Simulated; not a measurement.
Computed with an electronic-structure code, DFT PBE, scalar-relativistic, plane waves, PAW. All cells share a 420 eV cutoff and Γ-centred k meshes spaced at most about 0.3 Å⁻¹ (about 0.25 or finer for metals, 2π included). No spin polarisation.

All energies are static (0 K, no zero-point motion).

Two forms of TaH were relaxed alike.

1.

Space group P4/nmm:1 (No. 129). a = 3.388 Å, b = 3.388 Å, c = 3.619 Å, α = 90.00°, β = 90.00°, γ = 90.00°
| atom | site | symmetry | x | y | z |
| --- | --- | --- | --- | --- | --- |
| Ta | 2c | 4mm | 0.0000 | 0.5000 | 0.2644 |
| H | 2a | -4m2 | 0.0000 | 0.0000 | 0.0000 |

2.

Space group Cccm (No. 66). a = 3.508 Å, b = 4.835 Å, c = 4.881 Å, α = 90.00°, β = 90.00°, γ = 90.00°
| atom | site | symmetry | x | y | z |
| --- | --- | --- | --- | --- | --- |
| Ta | 4f | ..2/m | 0.2500 | 0.7500 | 0.0000 |
| H | 4a | 222 | 0.0000 | 0.0000 | 0.7500 |

Question: Which would you expect to be lower, and how large is the difference?

Answer: Cell 2 is lower, by 14 meV/atom. Cell 1 has the litharge type, space group P4/nmm (No. 129), 10.4 Å³/atom and no gap on its mesh; cell 2 has space group Cccm (No. 66), 10.3 Å³/atom and no gap. In cell 1, Ta is surrounded by 4 H at 1.95 Å and 8 Ta at 2.94–3.07 Å; H is surrounded by 4 Ta at 1.95 Å and 4 H at 2.40 Å. In cell 2, around Ta lie 4 H at 1.93 Å and 8 Ta at 2.99–3.01 Å; H has 4 Ta at 1.93 Å. Origin: cell 1, invented; cell 2, invented, then shaken at random and relaxed again.

The k mesh leaves some 4 meV/atom of noise in the energy of each metallic cell. These runs have no spin–orbit coupling, which can matter for Ta. With hydrogen, zero-point motion can shift such differences by 10 meV/atom or more. Cells relaxed within their symmetry can be saddle points.
